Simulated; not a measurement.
The calculation used DFT PBE, scalar-relativistic, plane waves, PAW. Settings: cutoff 420 eV, Γ-centred meshes spaced at most about 0.3 Å⁻¹, and about 0.25 Å⁻¹ or finer for metals (2π included), Gaussian smearing. No spin polarisation.

Each guess is relaxed in cell and atoms at zero pressure, on a coarse mesh first where it starts far from rest and then on a converged one. The steps can't lower the symmetry of the start, but it can rise. Energies are static (0 K, no zero-point motion).

Two unrelaxed guesses for Hf3GeRu:

A.

```yaml
crystal:
  lattice:
    - [4.48076, 0.00000, 0.00000]
    - [0.00000, 4.48076, 0.00000]
    - [0.00000, 0.00000, 4.48076]
  atoms:
    - { symbol: Hf, position: [0.50000, 0.00000, 0.00000] }
    - { symbol: Hf, position: [0.00000, 0.50000, 0.00000] }
    - { symbol: Hf, position: [0.00000, 0.00000, 0.50000] }
    - { symbol: Ge, position: [0.50000, 0.50000, 0.50000] }
    - { symbol: Ru, position: [0.00000, 0.00000, 0.00000] }
```

B.

```yaml
crystal:
  lattice:
    - [4.15810, 0.00000, 0.00000]
    - [0.00000, 4.15810, 0.00000]
    - [0.00000, 0.00000, 4.32535]
  atoms:
    - { symbol: Hf, position: [0.00000, 0.00000, 0.50000] }
    - { symbol: Hf, position: [0.50000, 0.00000, 0.00000] }
    - { symbol: Hf, position: [0.00000, 0.50000, 0.00000] }
    - { symbol: Ge, position: [0.00000, 0.00000, 0.00000] }
    - { symbol: Ru, position: [0.50000, 0.50000, 0.50000] }
```

Problem. Which guess leads to the lower structure, and by how much?

Solution. A ends lower, by 0.43 eV/atom. A: Pm-3m at 18.0 Å³/atom → Pm-3m (antiperovskite type) at 24.2 Å³/atom; B: P4/mmm at 15.0 Å³/atom → Pm-3m (antiperovskite type) at 23.1 Å³/atom. Counting Hf or Ru atoms around Ge (for each partner element, those within 1.25 times its shortest distance or 1.15 times the sum of covalent radii, where it is the nearest in units of that sum or under 1.3; the shortest distance is added where it is long for a bond), the end of A has Ge 12 from 3.5 Å and the end of B has Ge 6. End of A. Conventional cell: a = 4.945 Å. Hf has 2 Ru at 2.47 Å, 4 Ge at 3.50 Å and 8 Hf at 3.50 Å; Ge has 12 Hf at 3.50 Å; Ru is surrounded by 6 Hf at 2.47 Å. End of B. Conventional cell: a = 4.868 Å. Around Hf lie 2 Ge at 2.43 Å, 4 Ru at 3.44 Å and 8 Hf at 3.44 Å; around Ge lie 6 Hf at 2.43 Å; Ru is surrounded by 12 Hf at 3.44 Å.

Ends held by symmetry can be saddle points. Neither end is the lowest form computed: that has space group P6_3/mmc (No. 194) and lies 167 meV/atom below the better end. Even the lowest of the cells shown lies +0.33 eV/atom against the elements. These runs have no spin–orbit coupling, which can matter for Hf. Some types were kept out of the candidates beforehand, so the set may lack a known form.
